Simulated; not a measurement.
```yaml
crystal:
  lattice:
    - [0.0, 3.4081704723, 3.4081704723]
    - [3.4081704723, 0.0, 3.4081704723]
    - [3.4081704723, 3.4081704723, 0.0]
  atoms:
    - { symbol: Th, position: [0.0, 0.0, 0.0] }
    - { symbol: Si, position: [0.25, 0.25, 0.25] }
    - { symbol: Si, position: [0.75, 0.75, 0.75] }
basis:
  ecutwfc: 420
  ecutrho_ratio: 4
kpoints:
  mp_grid: { grid: [10, 10, 10] }
hamiltonian:
  xc: pbe
scf:
  occupations: { method: gaussian, width: 0.05 }
output:
  forces: true
  stress: true
  eigenvalues: true
```

Task: What does this input ask for?

Result: It asks for a single-point calculation of ThSi2 with PBE (scalar-relativistic), a cutoff of 420 eV (density cutoff 4 times that), a Γ-centred 10×10×10 mesh and Gaussian smearing of 0.05 eV, without spin polarisation. Forces, stress and eigenvalues are wanted.

Task: How large is the problem?

Result: 20 valence electrons, 1471 plane waves at Γ, 48 symmetry operations and 47 irreducible k-points; it took 7 SCF iterations in all.

It took about 8 core-seconds on a shared host.

The start was a prototype's sites filled with these elements. The Crystallography Open Database lists the compound in space group P6/mmm, so this is a trial structure.
